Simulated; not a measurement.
PtRh:

```
Rh Pt
1.0
     0.00000    2.43486    2.43486
     2.43486    0.00000    2.43486
     2.43486    2.43486    0.00000
Rh Pt
1 1
Direct
  0.50000 0.50000 0.50000
  0.00000 0.00000 0.00000
```

The cell was built by a generator and needn't be a form met in nature.

```yaml
Program: an electronic-structure code
Task: relaxation of cell and atoms
Functional: LDA
Potentials_or_basis: built-in PAW
Cutoff: "420 eV (not typed: the program's choice for these potentials)"
k_mesh: 9 × 9 × 9
Occupations: fermi-dirac, width 0.05 eV
Spin: no spin polarisation
```

At the start: volume 14.44 Å³/atom.

How do energy, volume and symmetry change on relaxing?

It ends after 5 steps and the volume is 16.16 Å³/atom (+12.0 %); space group Fm-3m (No. 225, to 0.05 Å).

The path:
```
step  energy change (eV)  largest force (eV/Å)  volume (Å³)
   1              0.0000                0.0000        28.87
   2             -0.3135                0.0000        33.30
   3             -0.3332                0.0000        32.52
   4             -0.3341                0.0000        32.33
   5             -0.3359                0.0000        32.33
```

Final structure:
```yaml
crystal:
  lattice:
    - [0.00000, 2.52842, 2.52842]
    - [2.52842, 0.00000, 2.52842]
    - [2.52842, 2.52842, 0.00000]
  atoms:
    - { symbol: Rh, position: [0.50000, 0.50000, 0.50000] }
    - { symbol: Pt, position: [0.00000, 0.00000, 0.00000] }
```

Caveat: the plane-wave basis is chosen anew once the cell has moved, so the energies of steps on either side of that aren't comparable; the PAW data sets come from PBE, with cores solved anew for the run's functional, which leaves a small shift of forces and pressure.

Cost: the LDA cell relaxation behind this (2 atoms in its input) needed 3.9 s on 2 threads of Arm Neoverse V1, with a peak memory of 0.31 GiB. Command: `dft run input.yaml --threads 2 --pin off --max-ram 5632MiB --backend cpu --events-out ev --progress --plain --runs-dir out`. The host was shared with other jobs. The program was a development build.
